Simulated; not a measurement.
## rocksalt-structured LuSe

**The experiment.** The Crystallography Open Database holds a cell as deposited of cubic LuSe (space group Fm-3m), temperature not stated (1964): a = 5.576 Å, 21.67 Å³/atom.

The computed numbers are results of PBE, scalar-relativistic (no spin polarisation) in a plane-wave PAW code at 420 eV, 10×10×10 k-mesh, Gaussian smearing of 0.05 eV; PAW files: the program's generated set soft_2.

```
Lu Se
1.0
     0.00000    2.81920    2.81920
     2.81920    0.00000    2.81920
     2.81920    2.81920    0.00000
Lu Se
1 1
Direct
  0.50000 0.50000 0.50000
  0.00000 0.00000 0.00000
```

The start was a prototype's sites filled with these elements; the Crystallography Open Database holds the compound in this structure.

The geometry was relaxed with PBE and stays fixed; the gap of the first row includes a band path, the others are on their meshes. A negative pressure means that the level wants a smaller cell.

```tsv
level	k-mesh	gap (eV)	P (GPa)	f electrons (Löwdin)	rough cost (core-min)
PBE	10×10×10	metal	0.0	13.99	–
```

Task: What do the gap and the pressure become under PBEsol (10×10×10)?

Result: Gap zero (metallic), pressure -3.9 GPa; cost about 9 core-seconds.

Task: And under r²SCAN (10×10×10, 500 eV): gap, pressure?

Result: Gap zero (metallic), pressure -1.5 GPa; cost of the order of 20 core-seconds.

Task: Give the gap and the pressure for LDA (10×10×10).

Result: Gap zero (metallic), pressure -6.6 GPa; cost roughly 7 core-seconds.

Task: Give the gap and the pressure for PBE with spin–orbit coupling (10×10×10).

Result: Gap zero (metallic), pressure -0.2 GPa; cost of the order of 70 core-seconds.

**Reading the ladder.**

To first order a pressure P at this geometry moves the equilibrium volume by ΔV/V ≈ P/B0, with B0 = 82 GPa from PBE's equation of state: r²SCAN −1.53/82.4 = −1.9 %, about 22.0 Å³/atom; PBEsol −3.89/82.4 = −4.7 %, about 21.3 Å³/atom; LDA −6.60/82.4 = −8.0 %, about 20.6 Å³/atom (from 22.41). These are estimates, not relaxations, and those over 6 % overshoot where the cell shrinks, since it stiffens.

The database's cell has 21.67 Å³/atom; among these estimates r²SCAN comes closest, with PBEsol about as close.

The pressures rise from LDA over PBEsol to PBE. The gradient terms favour an uneven density and so weaken the binding; PBEsol's are smaller than PBE's, and LDA has none.

**Comparison.** The computed cell (5.638 Å, 22.41 Å³/atom) differs from the database's by +3.4 % in volume, about +1.1 % in length. PBE usually overestimates volumes by a few per cent.

The cell is a metal with an odd number of electrons, and spin polarisation wasn't tried.

Pressures are a third of the stress tensor's trace; costs are rough, on shared cores (Arm Neoverse N1).
